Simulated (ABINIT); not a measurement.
Runs of ABINIT 10.8.3 (patched build) on VSe. The structure is cubic, space group Pm-3m (No. 221). The conventional cell has a = 3.320 Å, b = 3.320 Å, c = 3.320 Å, α = 90.00°, β = 90.00°, γ = 90.00°. Around V (site symmetry m-3m) lie 8 Se at 2.87 Å. Around Se (site symmetry m-3m) lie 8 V at 2.87 Å. The cell comes from a database or a generator and needn't be the stable form of this composition.

| level | potentials or basis | U | cutoff (eV) | fine-grid cutoff | gap on the mesh (eV) | pressure (GPa) | moment (μB) |
| --- | --- | --- | --- | --- | --- | --- | --- |
| PBEsol+U | JTH PAW PBE v2.0 | V d U = 8 eV | 408 | 816.342 eV | none | (a) | 2.92 |
| r2SCAN+U | JTH PAW PBE v2.0 | V d U = 1 eV | 435 | 870.764 eV | none | -4.2 | (b) |
| LDA+U | JTH PAW LDA v2.0 | V d U = 8 eV | 408 | 816.342 eV | none | -2.5 | 2.92 |
| r2SCAN+U | JTH PAW PBE v2.0 | V d U = 5 eV | 435 | 870.764 eV | none | 1.9 | 3.00 |

Alike in all rows: task single point; spin collinear, ferromagnetic start; cell as given; k mesh 6 × 6 × 6; smearing gaussian 0.05 eV.

Q: Estimate the missing entries.

A: (a) 0.4; (b) 2.97.

Caveats: the PAW data sets were made with another functional, which shifts forces and pressure a little (some runs).

A k mesh can miss the band edges, and the runs leave out spin-orbit coupling on Se.

A gap of «none» marks a metal or a gap under the smearing width.

Runs at the PBE level aren't shown here.

Wall time of the runs with 2 atoms in the input: LDA+U single point, 8.6 s; PBEsol+U single point, 21 s; r2SCAN+U single point (2 runs), 58 s each. They ran on one thread of Intel Xeon 6975P-C (Granite Rapids). Launch command: `abinit run.abi > log 2>&1`. This isn't a like-for-like benchmark. The hosts were shared with other jobs, which can slow a run.
